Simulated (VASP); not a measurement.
# TaN in VASP: single point with LDA

Aim: the single point of TaN with LDA.

Everything below comes from runs of VASP 6.6.1. Logs are shortened: lines on timing, memory, paths and dates and some standing lists are left out, and cuts for length are marked.

## Step 1: The slab as given

The cell holds a slab with vacuum, 8 atoms: a = 3.074 Å, b = 3.074 Å, c = 25.709 Å, α = 90.00°, β = 90.00°, γ = 90.00°.

The cell was built by a generator and needn't be a form met in nature.

## Step 2: Single point, LDA

INCAR

```
ALGO = Fast
DIPOL = 0.5 0.5 0.360
EDIFF = 1E-6
ENCUT = 520
GGA = CA
IDIPOL = 3
ISIF = 2
ISMEAR = 1
LASPH = True
LCHARG = False
LDIPOL = True
LREAL = False
LWAVE = False
NBANDS = 42
NELM = 100
PREC = Accurate
SIGMA = 0.1
```

KPOINTS

```
k-points
0
Gamma
  12 12 1
```

POSCAR

```
TaN
1.0
    3.0742744531      0.0000000000      0.0000000000
    0.0000000000      3.0742744531      0.0000000000
    0.0000000000      0.0000000000     25.7091567909
Ta N
4 4
Direct
    0.0000000000      0.0000000000      0.2333798828
    0.5000000000      0.5000000000      0.3203958845
    1.0000000000      1.0000000000      0.3984899586
    0.5000000000      0.5000000000      0.4945945750
    0.5000000000      0.5000000000      0.2333798828
    0.0000000000      1.0000000000      0.3123655496
    0.5000000000      0.5000000000      0.4082674277
    0.0000000000      1.0000000000      0.4826456205
```

Potentials or basis: VASP PAW LDA potentials, release 64 (Ta_pv, N).

Launch:

```
$ cat potpaw_LDA.64/Ta_pv/POTCAR potpaw_LDA.64/N/POTCAR > POTCAR
$ mpirun -np 1 vasp_std > vasp.out
```

OUTCAR:

```text
EDIFF = 1E-6
   ENCUT = 520
   GGA = CA
   ISIF = 2
   ISMEAR = 1
   LASPH = True
   LREAL = False
   NELM = 100
   PREC = Accurate

 ion  position               nearest neighbor table
   1  0.000  0.000  0.233-   6 2.03   5 2.17   5 2.17   5 2.17   5 2.17   2 3.12   2 3.12   2 3.12
                             2 3.12
   2  0.500  0.500  0.320-   6 2.18   6 2.18   6 2.18   6 2.18   5 2.24   7 2.26   3 2.96   3 2.96
                             3 2.96   3 2.96   1 3.12   1 3.12   1 3.12   1 3.12
   3  0.000  0.000  0.398-   8 2.16   7 2.19   7 2.19   7 2.19   7 2.19   6 2.21   2 2.96   2 2.96
                             2 2.96   2 2.96   4 3.29   4 3.29   4 3.29   4 3.29
   4  0.500  0.500  0.495-   8 2.20   8 2.20   8 2.20   8 2.20   7 2.22   3 3.29   3 3.29   3 3.29
                             3 3.29
   5  0.500  0.500  0.233-   1 2.17   1 2.17   1 2.17   1 2.17   2 2.24
   6  0.000  0.000  0.312-   1 2.03   2 2.18   2 2.18   2 2.18   2 2.18   3 2.21
   7  0.500  0.500  0.408-   3 2.19   3 2.19   3 2.19   3 2.19   4 2.22   2 2.26
   8  0.000  0.000  0.483-   3 2.16   4 2.20   4 2.20   4 2.20   4 2.20

  LATTYP: Found a simple tetragonal cell.
 ALAT       =     3.0742744531
 C/A-ratio  =     8.3626745702

  Lattice vectors:

 A1 = (   3.0742744531,   0.0000000000,   0.0000000000)
 A2 = (   0.0000000000,   3.0742744531,   0.0000000000)
 A3 = (   0.0000000000,   0.0000000000,  25.7091567909)

Analysis of symmetry for initial positions (statically):
=====================================================================
 Subroutine PRICEL returns:
 Original cell was already a primitive cell.

 Routine SETGRP: Setting up the symmetry group for a
 simple tetragonal supercell.

 Subroutine GETGRP returns: Found  8 space group operations
 (whereof  8 operations were pure point group operations)
 out of a pool of 16 trial point group operations.

The static configuration has the point symmetry C_4v.

Analysis of symmetry for dynamics (positions and initial velocities):
=====================================================================
 Subroutine PRICEL returns:
 Original cell was already a primitive cell.

 Routine SETGRP: Setting up the symmetry group for a
 simple tetragonal supercell.

 Subroutine GETGRP returns: Found  8 space group operations
 (whereof  8 operations were pure point group operations)
 out of a pool of 16 trial point group operations.

The dynamic configuration has the point symmetry C_4v.

 Subroutine INISYM returns: Found  8 space group operations
 (whereof  8 operations are pure point group operations),
 and found     1 'primitive' translations

[... 123 lines left out ...]
   IALGO  =     68    algorithm
   IMIX   =      4    mixing-type and parameters
     AMIX     =   0.40;   BMIX     =  1.00
     AMIX_MAG =   1.60;   BMIX_MAG =  1.00
  volume/ion in A,a.u.               =      30.37       204.96
  Fermi-wavevector in a.u.,A,eV,Ry     =   1.049407  1.983091 14.983473  1.101254
  Thomas-Fermi vector in A             =   2.184368
   LORBIT       =      0    0 simple, 1 ext, 2 COOP (PROOUT), +10 PAW based schemes
   GGA     = CA    functional components
   LHFCALC =     F    Hartree Fock is set to
   AEXX    =    0.0000 exact exchange contribution
   IVDW    =     0    specifies the selected vdW correction
   LEPSILON=     F    determine dielectric tensor
   LRPA    =     F    only Hartree local field effects (RPA)
 non-spin polarized calculation
 RMM-DIIS sequential band-by-band and
 Methfessel and Paxton  Order N= 1 SIGMA  =   0.10
  energy-cutoff  :      520.00
  volume of cell :      242.98
 maximum number of plane-waves:      6588
 NGX is ok and might be reduce to    24
   NGX = 11   NGY = 11   NGZ = 95

 dipolmoment           0.000000      0.000000     -0.146358 electrons x Angstroem

 number of electron      64.0000000 magnetization

 dipolmoment           0.000000      0.000000      0.046313 electrons x Angstroem

 Free energy of the ion-electron system (eV)
  ---------------------------------------------------
  ext. energy  EPLUGINS =         0.00000000
  ---------------------------------------------------
  free energy    TOTEN  =       -93.89392307 eV

  energy without entropy =      -93.89347864  energy(sigma->0) =      -93.89377493

 E-fermi :   0.5438     XC(G=0):  -5.6901

 val. band max:        0.5427642763   @ k =   0.5000   0.4167   0.0000
 cond. band min:       0.5573435286   @ k =   0.2500   0.0000   0.0000
 fundamental gap:      0.0145792522
 Fermi energy:         0.5438443325

 k-point     1 :       0.0000    0.0000    0.0000
  band No.  band energies     occupation
      1     -35.5215      2.00000
      2     -35.3011      2.00000
      3     -35.1096      2.00000
      4     -35.1096      2.00000
      5     -35.0883      2.00000
      6     -34.9431      2.00000
[... 1069 lines left out ...]
     41       4.0180      0.00000
     42       4.3660      0.00000

 [... further k-points ...]

------------------------ aborting loop because EDIFF is reached ----------------------------------------

 vacuum level on the upper side and lower side of the slab       (xc-potential included)         0.224        -0.653

  FORCE on cell =-STRESS in cart. coord.  units (eV):
  Direction    XX          YY          ZZ          XY          YZ          ZX
  --------------------------------------------------------------------------------------
  -------------------------------------------------------------------------------------
  Total       -9.6616045     -9.6616045     -0.8805761      0.0000000     -0.0000000      0.0000000
  in kB      -63.7069384    -63.7069384     -5.8063653      0.0000000     -0.0000000      0.0000000
  external PRESSURE =     -44.4067474 kB  Pullay stress =       0.0000000 kB

 VOLUME and BASIS-vectors are now :
 -----------------------------------------------------------------------------
  energy-cutoff  :      520.00
  volume of cell :      242.98
      direct lattice vectors                 reciprocal lattice vectors
     3.074274453  0.000000000  0.000000000     0.325280002  0.000000000  0.000000000
     0.000000000  3.074274453  0.000000000     0.000000000  0.325280002  0.000000000
     0.000000000  0.000000000 25.709156791     0.000000000  0.000000000  0.038896647

 POSITION                                       TOTAL-FORCE (eV/Angst)
 -----------------------------------------------------------------------------------
      0.00000      0.00000      6.00000        -0.000000     -0.000000      1.028393
      1.53714      1.53714      8.23711         0.000000      0.000000     -0.773690
      0.00000      0.00000     10.24484         0.000000     -0.000000      0.811779
      1.53714      1.53714     12.71561         0.000000     -0.000000     -2.586936
      1.53714      1.53714      6.00000         0.000000      0.000000     -0.932192
      0.00000      0.00000      8.03065         0.000000     -0.000000     -0.276967
      1.53714      1.53714     10.49621         0.000000     -0.000000      1.088731
      0.00000      0.00000     12.40841         0.000000     -0.000000      1.640882
 -----------------------------------------------------------------------------------
    total drift:                                0.000000     -0.000000     -0.000650

  FREE ENERGIE OF THE ION-ELECTRON SYSTEM (eV)
  ---------------------------------------------------
  free  energy   TOTEN  =       -93.8939230741 eV

  energy  without entropy=      -93.8934786442  energy(sigma->0) =      -93.89377493

 vacuum level on the upper side and lower side of the slab         4.994         4.103
```

OSZICAR:

```text
N       E                     dE             d eps       ncg     rms          rms(c)
DAV:   1     0.562911030724E+03    0.56291E+03   -0.34910E+04  2816   0.136E+03
DAV:   2    -0.609580810086E+02   -0.62387E+03   -0.60556E+03  2924   0.372E+02
DAV:   3    -0.105765793244E+03   -0.44808E+02   -0.43487E+02  2830   0.929E+01
[... 20 lines left out ...]
RMM:  24    -0.938939127832E+02   -0.14847E-04   -0.46138E-06  2099   0.403E-03    0.123E-03
RMM:  25    -0.938939187868E+02   -0.60036E-05   -0.13194E-06  1754   0.241E-03    0.197E-03
RMM:  26    -0.938939210805E+02   -0.22937E-05   -0.50587E-07  1374   0.143E-03    0.102E-03
RMM:  27    -0.938939226653E+02   -0.15847E-05   -0.35120E-07  1217   0.116E-03    0.524E-04
RMM:  28    -0.938939230741E+02   -0.40879E-06   -0.15076E-07  1062   0.101E-03
   1 F= -.93893923E+02 E0= -.93893775E+02  d E =-.444430E-03
```

It took 9.8 min on 1 thread of Intel Xeon Platinum 8259CL at 2.50GHz (Skylake/Cascade Lake), shared host; peak memory 0.39 GiB.

Results:

```yaml
Free_energy: -93.8939 eV
Largest_force: 2.587 eV/Å
Band_gap_on_the_k_mesh: none (metal or under the smearing width)
```

Forces in eV/Å, atoms in the order of the input:
```
Ta   0.000  0.000  1.028
Ta   0.000  0.000 -0.774
Ta   0.000  0.000  0.812
Ta   0.000  0.000 -2.587
N    0.000  0.000 -0.932
N    0.000  0.000 -0.277
N    0.000  0.000  1.089
N    0.000  0.000  1.641
```

Spin-orbit coupling is left out, which matters for the levels of Ta.
